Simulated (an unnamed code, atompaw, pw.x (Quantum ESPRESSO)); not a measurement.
# platinum (Pt): does the PAW (atompaw) potential hold in the solid?

```json
{"Element": "Pt (Z = 78)", "Generator": "atompaw 4.2.0.5", "Type": "PAW", "Functional": "PBEsol", "Relativity": "scalar-relativistic", "Frozen core": "[Xe] 4f14", "Valence charge": "10", "Reference configuration": "5d9 6s1 6p0", "Partial waves": "6s (bound): rc 3.00 bohr; 6s channel at 0.85 Ry: rc 3.00 bohr; 6p (bound, empty): rc 3.00 bohr; 6p channel at 0.95 Ry: rc 3.00 bohr; 5d (bound): rc 2.15 bohr; 5d channel at -0.15 Ry: rc 2.15 bohr", "Local potential": "bessel scheme, radius 2.45 bohr", "Core correction": "smooth core density matched at 2.20 bohr", "Augmentation charge": "sinc compensation charge, radius 2.35 bohr; PAW radius 3.00 bohr; waves and projectors: custom rrkj vanderbiltortho"}
```

Crystal test: bcc Pt in pw.x 7.5, no spin, 15³ k-points, Fermi–Dirac smearing 0.01 Ry, cutoffs 50/500 Ry. The reference is all-electron LAPW (unnamed code) with the same functional, mesh and smearing; V0 and B0 come from Birch–Murnaghan fits to the pressures at five volumes. Errors are pseudo minus all-electron; Δ is the rms difference of the E(V) curves that follow from these fits, minima aligned, over ±6 % about the mean V0. Mesh and smearing are coarse, so the numbers serve the comparison and aren't converged zero-temperature values; the lattice is a test structure that the element need not adopt.

All-electron: a0 = 3.122 Å (V0 = 15.22 Å³/atom), B0 = 273.8 GPa.

Question: How far does the potential miss the all-electron equation of state?

Answer: mean pressure error (GPa): +6.75; a0 (Å): 3.146; a0 error (%): +0.78; B0 error (%): +0.2; Δ (meV/atom): 21.8. The largest radius (3.00 bohr) exceeds half the bond length (2.56 bohr), so the spheres overlap, which is one possible source of error among others. This is a poor potential for the solid.

| V (Å³/atom) | P all-electron (GPa) | P pseudo (GPa) |
| --- | --- | --- |
| 14.538 | 14.14 | 22.96 |
| 14.920 | 5.68 | 13.28 |
| 15.303 | -1.52 | 5.06 |
| 15.686 | -7.65 | -1.92 |
| 16.068 | -12.86 | -7.85 |

Question: At the middle volume, how do free energy and pressure move when the wave cutoff is lowered (ecutrho held at 500 Ry)?

Answer:

```json
{"cutoff (Ry)": "22", "shift of F (meV/atom)": "+120.7", "shift of P (GPa)": "-9.26"}
{"cutoff (Ry)": "30", "shift of F (meV/atom)": "+42.3", "shift of P (GPa)": "-1.01"}
{"cutoff (Ry)": "40", "shift of F (meV/atom)": "+1.9", "shift of P (GPa)": "-0.06"}
```

The run at the middle volume (120 k-points, 7 iterations) took about 11 s on one core of a shared host (Intel(R) Xeon(R) Platinum 8488C, 192 threads, 1488 GiB, load 30).
